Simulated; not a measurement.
**Sb started on an In site and an As vacancy, 7.91 Å apart on the ideal sites in zincblende InAs, 63 atoms, charge −1**

All numbers come from an electronic-structure code (PAW, plane waves, no spin–orbit coupling) at the single k point (¼, ¼, ¼) without its symmetry partners. The atoms were relaxed with PBEsol in a fixed cell; other functionals are single points on those atoms unless said otherwise. The valence top and gap of the host come from its small cell on a dense mesh, with the band extrema sought between the mesh points, lined up by the mean potential, PBEsol gap 0.00 eV, r²SCAN gap 0.14 eV. The charge correction uses an assumed dielectric constant of 15.1.

Relaxed structure:

```xyz
63
Lattice="12.1747 0.0000 0.0000 0.0000 12.1747 0.0000 0.0000 0.0000 12.1747" Properties=species:S:1:pos:R:3 pbc="T T T"
In    0.3351    0.3295    0.3356
In   12.1370   12.1349    6.0636
In   12.1377    6.0606   12.1361
In    0.0388    6.0841    6.0873
In    6.0618   12.1340   12.1369
In    6.0824    0.0391    6.0842
In    6.0827    6.0818    0.0416
In    2.8587    2.8531    0.3776
In    3.0532    3.0485    6.1413
In    2.9784    9.1817   12.1491
In    2.9875    9.2683    6.0673
In    9.1812    2.9773   12.1485
In    9.2659    2.9889    6.0715
In    9.1430    9.1417    0.0055
In    9.0845    9.0850    6.0333
In    2.8595    0.3674    2.8553
In    2.9808   12.1454    9.1854
In    3.0541    6.1391    3.0533
In    2.9885    6.0633    9.2717
In    9.1826   12.1457    2.9803
In    9.1445    0.0019    9.1464
In    9.2661    6.0671    2.9921
In    9.0854    6.0300    9.0873
In    0.3531    2.8745    2.8748
In   12.1486    2.9779    9.1871
In   12.1472    9.1822    2.9820
In    0.0034    9.1412    9.1444
In    6.1374    3.0513    3.0548
In    6.0652    2.9857    9.2716
In    6.0657    9.2671    2.9901
In    6.0299    9.0830    9.0873
Sb    5.9203    5.9199    5.9233
As    1.4898    1.4876    7.6071
As    1.4892    7.6030    1.4921
As    1.5467    7.6129    7.6169
As    7.6021    1.4879    1.4920
As    7.6132    1.5431    7.6173
As    7.6131    7.6134    1.5469
As    7.4963    7.4954    7.4986
As    4.5502    4.5483    1.5585
As    4.5110    4.5083    7.8182
As    4.4421   10.7728    1.5083
As    4.5511   10.7027    7.6190
As   10.7709    4.4446    1.5069
As   10.7049    4.5497    7.6210
As   10.7140   10.7124    1.4130
As   10.6032   10.6012    7.5906
As    4.5482    1.5540    4.5499
As    4.4407    1.5066   10.7791
As    4.5108    7.8161    4.5140
As    4.5503    7.6160   10.7065
As   10.7718    1.5059    4.4466
As   10.7149    1.4096   10.7176
As   10.7037    7.6173    4.5538
As   10.6025    7.5877   10.6041
As    1.5609    4.5535    4.5566
As    1.5100    4.4372   10.7807
As    1.5080   10.7769    4.4414
As    1.4108   10.7123   10.7141
As    7.8153    4.5096    4.5140
As    7.6166    4.5494   10.7058
As    7.6170   10.7035    4.5525
As    7.5888   10.6005   10.6032
```

Chemical potentials μ are those of reference phases of the elements at zero temperature by the same functional (the usual solids, diamond for C, grey Sn, and the molecules H2, N2, O2, F2, Cl2, Br2 and S8).

| functional | E(defect) − E(host) − Σ nμ + q·E_VBM (eV) | monopole (eV) | alignment (eV) | formation energy at E_F = VBM (eV) | moment (μB) | wall time, shared host |
| --- | --- | --- | --- | --- | --- | --- |
| PBEsol | 4.13 | 0.11 | 0.01 | 4.25 | 0 (no spin) | 37 s on NVIDIA H100 (relaxation) |
| r²SCAN | 5.38 | 0.11 | 0.00 | 5.49 | 0 (no spin) | 20 s on NVIDIA H100 |

Q: How does the monopole term follow by hand for this cubic cell?

A: q²·α·e²/(4πε₀)/(2εL) with the Madelung constant α = 2.837 and e²/4πε₀ = 14.40 eV·Å: 1 × 2.837 × 14.40 / (2 × 15.1 × 12.175) = 0.11 eV.

r²SCAN one-electron levels near the gap (the ten most localised at most), from the host's valence top, not corrected for the charge's images:

| level (eV) | spin | filling | atoms sharing it | element of the atom with most weight |
| --- | --- | --- | --- | --- |
| 0.16 | both | 2.00 | 12.8 | In |
| 0.36 | both | 2.00 | 11.8 | As |

The charge may sit partly in a band of the host, at the cell's one k point and not at the band edge; then the formation energy is too high and the charge correction doesn't apply as it stands.

All elements are taken at their own reference at once; growth conditions shift these energies, within the limits that competing phases set.

One k point and a cell of this size can leave errors of several tenths of an eV in such numbers.
